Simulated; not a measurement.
## What DFT gives for AlB$_{2}$As$_{2}$

```xyz
10
Lattice="3.0676 0.0000 0.0000 -0.0891 -7.5480 0.0000 0.0000 0.0000 20.9680" Properties=species:S:1:pos:R:3 pbc="T T T"
As    2.8534   -5.8713    8.6498
As    2.8371   -0.0621   10.9194
As    2.9312   -2.9963    8.6975
As    2.9009   -4.7723   11.2078
Al    1.2443   -0.3715    8.5000
Al    1.1615   -2.4484   10.9152
B     1.4275   -6.1222   10.1167
B     1.5544   -0.6816   12.4680
B     1.5639   -4.1498    9.1901
B     1.2807   -6.2204   11.6575
```

Single point with r2SCAN, dipole correction along c with an applied field of 0.136 V/Å, no spin polarisation. Cutoff 500 eV, PAW datasets, 6×3×1 (shifted by 0.5, 0, 0 steps) k mesh, fermi-dirac filling (width 0.0669 eV).

Which element gives electrons and which takes them?

Bader charges in e: Al +1.06 to +1.48, B -0.80 to +0.33, As -0.60 to -0.09. In the mean Al gives up most and As takes most.

Which atom feels the largest force, and which way?

The largest is on B7: 4.60 eV/Å, components (-0.59, 1.37, -4.36). It makes 161° with the line to a nearest neighbour, B10 at 1.55 Å, pointing away from it.

Is there a gap?

It is a metal, with about 4.5 states/eV a cell as the mean within 0.25 eV of the Fermi level, mostly As p (37 %), B p (23 %) and Al p (14 %).

Origin: a slab in vacuum, so it need not be a known compound. Caveats: the exchange-correlation potential is rough where the density is thin; the k mesh is coarse if the cell is a metal; atoms or cell far from equilibrium; stress is the mean over slab and vacuum.

The run behind this (10 atoms in its input) took 3.8 min of wall time on 2 threads (processor not recorded). The program was a development build.
